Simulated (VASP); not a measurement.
## From an unnamed-code input to VASP: CuCl (rocksalt)

Unnamed-code input

```yaml
crystal:
  lattice:
    - [0.0, 2.5407719086, 2.5407719086]
    - [2.5407719086, 0.0, 2.5407719086]
    - [2.5407719086, 2.5407719086, 0.0]
  atoms:
    - { symbol: Cu, position: [0.0, 0.0, 0.0] }
    - { symbol: Cl, position: [0.5, 0.5, 0.5] }
kpoints:
  mp_grid: { grid: [8, 8, 8] }
  band_path:
    path:
      - [0.0, 0.0, 0.0]
      - [0.5, 0.0, 0.5]
      - [0.5, 0.25, 0.75]
      - [0.375, 0.375, 0.75]
      - [0.5, 0.5, 0.5]
      - [0.625, 0.25, 0.625]
    npoints: 1
hamiltonian:
  xc: lda
scf:
  occupations: { method: fixed }
  n_extra_bands: 4
output:
  forces: true
  stress: true
  eigenvalues: true
```

Q: Translate this input to VASP.

A: 

INCAR

```
LCHARG = .TRUE.
PREC = Accurate
ISMEAR = 0
NELM = 120
LELF = .TRUE.
LASPH = .TRUE.
NBANDS = 16
IBRION = -1
NSW = 0
EDIFF = 1E-7
GGA = CA
LREAL = .FALSE.
ISIF = 2
ENCUT = 520
SIGMA = 0.01
LWAVE = .FALSE.
```

KPOINTS

```
KPOINTS created by Atomic Simulation Environment
0
Gamma
8 8 8
0 0 0
```

KPOINTS_OPT

```
special points
6
Reciprocal
0.0000000000 0.0000000000 0.0000000000 1
0.5000000000 0.0000000000 0.5000000000 1
0.5000000000 0.2500000000 0.7500000000 1
0.3750000000 0.3750000000 0.7500000000 1
0.5000000000 0.5000000000 0.5000000000 1
0.6250000000 0.2500000000 0.6250000000 1
```

POSCAR

```
Cu Cl
 1.0000000000000000
    -0.0000000000000000    2.5407719085678253    2.5407719085678253
     2.5407719085678253   -0.0000000000000000    2.5407719085678253
     2.5407719085678253    2.5407719085678253    0.0000000000000000
 Cu  Cl
   1   1
Cartesian
  0.0000000000000000  0.0000000000000000  0.0000000000000000
  2.5407719085678249  2.5407719085678249  2.5407719085678249
```

VASP ran with the recommended LDA PAW datasets (18 valence electrons in the cell). Other inputs would serve too.

|  | unnamed code | VASP |
| --- | --- | --- |
| gap between bands v and c | 0.24 eV | 0.27 eV |
| least direct gap | 1.72 eV | 1.76 eV |
| pressure | -6.5 GPa | -6.3 GPa |

Datasets and cutoffs are each program's own. VASP's cell holds 18 valence electrons and the unnamed code's 26. LDA means the Perdew–Zunger form with relativistic exchange in VASP and the Perdew–Wang form in the unnamed code. The unnamed code's stress includes a Pulay correction; VASP's doesn't.

The LDA single point behind this (2 atoms in its input) took 20 s of wall time on one MPI rank of Intel Xeon Platinum 8488C. Command: `mpirun -np 1 vasp_std`. The host was shared with other jobs.
